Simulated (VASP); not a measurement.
# C, response to an epitaxial strain: which settings are enough?

C, Fd-3m (no. 227), 8 atoms in the cell. PBEsol, relaxations at fixed in-plane lattice; PAW potentials C (PBE set). VASP 6.6.1.

Wanted: D ln c / d ln a, c relaxed at each in-plane lattice within 0.03 d ln c / d ln a; biaxial modulus within 3 %.

D ln c / d ln a, c relaxed at each in-plane lattice: «no result» marks runs set aside, mostly because c didn't follow the strain when the relaxation stopped at once.

The series start from Cutoff ENCUT (eV): 550; k mesh: 5 × 5 × 5; EDIFFG: -0.002; Largest in-plane strain: 0.02. Each series keeps the choices made before it, and each single choice may use up half of a tolerance. Times cover all steps of a run.

## Cutoff ENCUT (eV)

| Cutoff ENCUT (eV) | D ln c / d ln a, c relaxed at each in-plane lattice (d ln c / d ln a) | Biaxial modulus (GPa) |
|---|---|---|
| 350 | -0.310 | 1244 |
| 400 | -0.282 | 1204 |
| 450 | -0.267 | 1179 |
| 500 | -0.265 | 1175 |
| 550 | -0.267 | 1177 |
| 600 | -0.266 | 1179 |
| 700 (reference) | -0.264 | 1179 |

Chosen: 450, the loosest value from which every tighter one stays within half of the tolerance.

## k mesh

| k mesh | D ln c / d ln a, c relaxed at each in-plane lattice (d ln c / d ln a) | Biaxial modulus (GPa) |
|---|---|---|
| 3 × 3 × 3 | -0.270 | 1175 |
| 4 × 4 × 4 | -0.267 | 1179 |
| 5 × 5 × 5 | -0.267 | 1179 |
| 6 × 6 × 6 | -0.266 | 1179 |
| 9 × 9 × 9 (reference) | -0.267 | 1179 |

Chosen: 3 × 3 × 3.

## EDIFFG

| EDIFFG | D ln c / d ln a, c relaxed at each in-plane lattice (d ln c / d ln a) | Biaxial modulus (GPa) |
|---|---|---|
| -0.05 | -0.265 | 1176 |
| -0.02 | -0.265 | 1176 |
| -0.01 | -0.265 | 1176 |
| -0.005 | -0.265 | 1176 |
| -0.002 | -0.270 | 1175 |
| -0.0005 (reference) | -0.270 | 1175 |

Chosen: -0.05.

The chosen run and the next tighter one took the same steps, so the threshold itself isn't tested here.

## Largest in-plane strain

| Largest in-plane strain | D ln c / d ln a, c relaxed at each in-plane lattice (d ln c / d ln a) | Biaxial modulus (GPa) |
|---|---|---|
| 0.03 | -0.265 | 1180 |
| 0.02 (reference) | -0.265 | 1176 |
| 0.01 | no result | no result |
| 0.005 | no result | no result |

Chosen: 0.03, the loosest value from which every tighter one stays within half of the tolerance (runs without a result left aside).

## All choices together

| Input | D ln c / d ln a, c relaxed at each in-plane lattice (d ln c / d ln a) | Biaxial modulus (GPa) |
|---|---|---|
| only the atoms relax, so c stays (naive) | 0.000 | 1216 |
| chosen settings | -0.265 | 1180 |
| reference settings throughout | -0.265 | 1179 |

The tolerance is met.

## The input

INCAR.step1:
```
PREC = Accurate ; ENCUT = 450
EDIFF = 1E-8 ; ISMEAR = 0
SIGMA = 0.05 ; LREAL = F
LASPH = T ; NELM = 100
ALGO = Normal ; LWAVE = F
LCHARG = F ; GGA = PS
IBRION = 2 ; NSW = 60
ISIF = 3 ; EDIFFG = -0.002
POTIM = 0.5 ; KPAR = 4
```

INCAR.step2, as INCAR.step1 but for:
```
- EDIFFG = -0.002
+ EDIFFG = -0.05
+ LATTICE_CONSTRAINTS = .FALSE. .FALSE. .TRUE.
```

KPOINTS:
```
Automatic mesh
0
Gamma
  3 3 3
  0 0 0
```

POSCAR.step1:
```
C
1.0
    3.5667400000      0.0000000000      0.0000000000
    0.0000000000      3.5667400000      0.0000000000
    0.0000000000      0.0000000000      3.5667400000
C
8
Direct
    0.2500000000      0.2500000000      0.2500000000
    0.5000000000      0.0000000000      0.5000000000
    0.2500000000      0.7500000000      0.7500000000
    0.5000000000      0.5000000000      0.0000000000
    0.7500000000      0.2500000000      0.7500000000
    0.0000000000      0.0000000000      0.0000000000
    0.7500000000      0.7500000000      0.2500000000
    0.0000000000      0.5000000000      0.5000000000
```

POSCAR.step2:
```
C
1.0
    3.5555932615      0.0000000000      0.0000000000
    0.0000000000      3.5555932615      0.0000000000
    0.0000000000      0.0000000000      3.5555932615
C
8
Direct
    0.2500000000      0.2500000000      0.2500000000
    0.5000000000      0.0000000000      0.5000000000
    0.2500000000      0.7500000000      0.7500000000
    0.5000000000      0.5000000000      0.0000000000
    0.7500000000      0.2500000000      0.7500000000
    0.0000000000      0.0000000000      0.0000000000
    0.7500000000      0.7500000000      0.2500000000
    0.0000000000      0.5000000000      0.5000000000
```

POSCAR.step4:
```
C
1.0
    3.4489254636      0.0000000000      0.0000000000
    0.0000000000      3.4489254636      0.0000000000
    0.0000000000      0.0000000000      3.5555932615
C
8
Direct
    0.2500000000      0.2500000000      0.2500000000
    0.5000000000      0.0000000000      0.5000000000
    0.2500000000      0.7500000000      0.7500000000
    0.5000000000      0.5000000000      0.0000000000
    0.7500000000      0.2500000000      0.7500000000
    0.0000000000      0.0000000000      0.0000000000
    0.7500000000      0.7500000000      0.2500000000
    0.0000000000      0.5000000000      0.5000000000
```

POSCAR.step6:
```
C
1.0
    3.5022593625      0.0000000000      0.0000000000
    0.0000000000      3.5022593625      0.0000000000
    0.0000000000      0.0000000000      3.5555932615
C
8
Direct
    0.2500000000      0.2500000000      0.2500000000
    0.5000000000      0.0000000000      0.5000000000
    0.2500000000      0.7500000000      0.7500000000
    0.5000000000      0.5000000000      0.0000000000
    0.7500000000      0.2500000000      0.7500000000
    0.0000000000      0.0000000000      0.0000000000
    0.7500000000      0.7500000000      0.2500000000
    0.0000000000      0.5000000000      0.5000000000
```

POSCAR.step8:
```
C
1.0
    3.6089271604      0.0000000000      0.0000000000
    0.0000000000      3.6089271604      0.0000000000
    0.0000000000      0.0000000000      3.5555932615
C
8
Direct
    0.2500000000      0.2500000000      0.2500000000
    0.5000000000      0.0000000000      0.5000000000
    0.2500000000      0.7500000000      0.7500000000
    0.5000000000      0.5000000000      0.0000000000
    0.7500000000      0.2500000000      0.7500000000
    0.0000000000      0.0000000000      0.0000000000
    0.7500000000      0.7500000000      0.2500000000
    0.0000000000      0.5000000000      0.5000000000
```

POSCAR.step10:
```
C
1.0
    3.6622610593      0.0000000000      0.0000000000
    0.0000000000      3.6622610593      0.0000000000
    0.0000000000      0.0000000000      3.5555932615
C
8
Direct
    0.2500000000      0.2500000000      0.2500000000
    0.5000000000      0.0000000000      0.5000000000
    0.2500000000      0.7500000000      0.7500000000
    0.5000000000      0.5000000000      0.0000000000
    0.7500000000      0.2500000000      0.7500000000
    0.0000000000      0.0000000000      0.0000000000
    0.7500000000      0.7500000000      0.2500000000
    0.0000000000      0.5000000000      0.5000000000
```

Commands (each step's output is kept before the next begins):
```
cat potpaw_PBE.64/C/POTCAR > POTCAR
cp INCAR.step1 INCAR
cp POSCAR.step1 POSCAR
mpirun -np 4 vasp_std > vasp.out
# POSCAR: the relaxed cell with a and b scaled by 1
cp INCAR.step2 INCAR
cp POSCAR.step2 POSCAR
mpirun -np 4 vasp_std > vasp.out
cp CONTCAR POSCAR
mpirun -np 4 vasp_std > vasp.out
# POSCAR: the relaxed cell with a and b scaled by 0.97
cp POSCAR.step4 POSCAR
mpirun -np 4 vasp_std > vasp.out
cp CONTCAR POSCAR
mpirun -np 4 vasp_std > vasp.out
# POSCAR: the relaxed cell with a and b scaled by 0.985
cp POSCAR.step6 POSCAR
mpirun -np 4 vasp_std > vasp.out
cp CONTCAR POSCAR
mpirun -np 4 vasp_std > vasp.out
# POSCAR: the relaxed cell with a and b scaled by 1.015
cp POSCAR.step8 POSCAR
mpirun -np 4 vasp_std > vasp.out
cp CONTCAR POSCAR
mpirun -np 4 vasp_std > vasp.out
# POSCAR: the relaxed cell with a and b scaled by 1.03
cp POSCAR.step10 POSCAR
mpirun -np 4 vasp_std > vasp.out
cp CONTCAR POSCAR
mpirun -np 4 vasp_std > vasp.out
```

The chosen input took VASP 6.6.1 54 s on 4 cores (Intel Xeon 6975P-C (Granite Rapids)), a shared host.
